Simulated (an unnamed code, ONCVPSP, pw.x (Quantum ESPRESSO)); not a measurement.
tungsten: does the ONCV potential hold in the solid?

```
Element                 : W
Generator               : ONCVPSP 4.0.1
Type                    : optimised norm-conserving Vanderbilt (ONCV)
Functional              : LDA (Perdew-Wang 92)
Relativity              : scalar-relativistic
Frozen core             : [Kr] 4d10 4f14 5s2
Valence charge          : 12
Reference configuration : 5p6 5d4 6s2
Partial waves           : 6s: rc 2.90 bohr, ncon 4, nbas 9, qcut 2.4 1/bohr, 1 projector; 5p: rc 2.05 bohr, ncon 4, nbas 8, qcut 6.9 1/bohr, 2 projectors, debl 3.5 Ha; 5d: rc 2.55 bohr, ncon 5, nbas 9, qcut 5.4 1/bohr, 1 projector
Local potential         : polynomial inside 1.75 bohr (lpopt 1, dvloc0 4 Ha)
Core correction         : none
```

Crystal test: sc W in pw.x 7.5, no spin, 13³ k-points, Fermi–Dirac smearing 0.01 Ry, cutoffs 45/180 Ry. The reference is all-electron LAPW (unnamed code) with the same functional, mesh and smearing; V0 and B0 come from Birch–Murnaghan fits to the pressures at five volumes. Errors are pseudo minus all-electron; Δ is the rms difference of the E(V) curves that follow from these fits, minima aligned, over ±6 % about the mean V0. Mesh and smearing are coarse, so the numbers serve the comparison and aren't converged zero-temperature values; the lattice is a test structure that the element need not adopt.

```
V (Å³/atom)  P all-electron (GPa)  P pseudo (GPa)
     16.662                 10.84            7.17
     17.101                  3.80            0.50
     17.539                 -2.36           -5.35
     17.977                 -7.76          -10.47
     18.416                -12.49          -14.96
```

All-electron: a0 = 2.590 Å (V0 = 17.36 Å³/atom), B0 = 240.5 GPa.

Pseudopotential: mean pressure error (GPa): -3.03; a0 (Å): 2.578; a0 error (%): -0.44; B0 error (%): +0.3; Δ (meV/atom): 12.1. The largest radius (2.90 bohr) exceeds half the bond length (2.45 bohr), so the spheres overlap, which is one possible source of error among others. The generator flags a localised state at positive energy (s at 10 eV).

Problem. At the middle volume, how do free energy and pressure move when the wave cutoff is lowered (ecutrho kept at four times it)?

Solution.

| cutoff (Ry) | shift of F (meV/atom) | shift of P (GPa) |
| --- | --- | --- |
| 20 | +1431.1 | -72.55 |
| 27 | +51.9 | -4.49 |
| 36 | +0.8 | +0.01 |

The run at the middle volume (84 k-points, 7 iterations) took about 5.9 s on one core of a shared host (Intel(R) Xeon(R) Platinum 8488C, 96 threads, 744 GiB, load 8).
